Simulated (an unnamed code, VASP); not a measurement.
# One calculation of B2P3, two programs

INCAR

```
PREC = Accurate ; ENCUT = 600
EDIFF = 1E-6 ; ISMEAR = 0
SIGMA = 0.1 ; LREAL = False
LASPH = True ; NELM = 60
ALGO = Normal ; ISIF = 3
LWAVE = False ; LCHARG = False
GGA = PE ; IBRION = 2
NSW = 90 ; EDIFFG = -0.04
```

The input KPOINTS:

```
regular mesh
0
Gamma
  4 4 4
```

File POSCAR:

```
B2P3
1.0
    4.2322495900      0.0000000000      0.0000000000
    0.0000000000      4.2322495900      0.0000000000
    0.0000000000      0.0000000000      4.2322495900
B P
2 3
Direct
    0.5000000000      0.5000000000      0.5000000000
    0.0000000000      0.0000000000      0.0000000000
    0.5000000000      0.0000000000      0.0000000000
    0.0000000000      0.5000000000      0.0000000000
    0.0000000000      0.0000000000      0.5000000000
```

Input for the unnamed code:

```yaml
crystal:
  lattice:
    - [4.23224959, 0.0, 0.0]
    - [0.0, 4.23224959, 0.0]
    - [0.0, 0.0, 4.23224959]
  atoms:
    - { symbol: B, position: [0.5, 0.5, 0.5] }
    - { symbol: B, position: [0.0, 0.0, 0.0] }
    - { symbol: P, position: [0.5, 0.0, 0.0] }
    - { symbol: P, position: [0.0, 0.5, 0.0] }
    - { symbol: P, position: [0.0, 0.0, 0.5] }
basis:
  ecutwfc: 420
kpoints:
  mp_grid: { grid: [4, 4, 4] }
hamiltonian:
  xc: pbe
scf:
  occupations: { method: gaussian, width: 0.1 }
  lower_state_search: "off"
output:
  forces: true
  stress: true
  eigenvalues: true
relax:
  adjacent_minimum: "off"
  f_tol: 0.04
  max_steps: 70
  cell: { stress_tol: 0.4 }
```

Change from the starting cell: species swapped into the Tl2F3 type (Pm-3m, No. 221).

Alike in both runs: task relaxation of cell and atoms; functional PBE; k mesh 4 × 4 × 4; occupations gaussian, width 0.1 eV; no spin polarisation.

```csv
,VASP,unnamed code
version,VASP 6.6.1,unnamed code
potentials or method,"VASP PAW PBE potentials, release 64 (B, P)","scalar-relativistic, plane waves, PAW"
plane-wave cutoff (eV),600,420
valence electrons in the cell,21,21
```

|  | VASP | unnamed code | unnamed code less VASP |
| --- | --- | --- | --- |
| gap on the k mesh at the Fermi level, each at its own relaxed structure (eV) | none | none | - |
| relaxed volume (Å³/atom) | 12.74 | 12.78 | +0.043 |
| relaxed cell length with the largest relative difference (Å) | 3.994 | 3.998 | +0.0045 |
| energy change over the relaxation (meV/atom) | -111 | -109 | +1.6 |

A gap of «none» marks a metal or a gap that the smearing closes.

Caveats: the k mesh is coarse (spacing up to 0.37 Å⁻¹), so the values aren't converged; the volume moved by over 15 % (VASP).

Cost of the runs:

- unnamed code: 12 s of wall time on 1 thread of an AMD EPYC (Zen 3), started by `dft run input.yaml --threads 1 --pin off --max-ram 2560MiB --backend cpu --events-out ev --progress --plain --runs-dir out`.

Each time is that of a single run on a shared host, so it is rough. The unnamed code's time covers its whole relaxation, of 5 steps. The unnamed code was a development build.
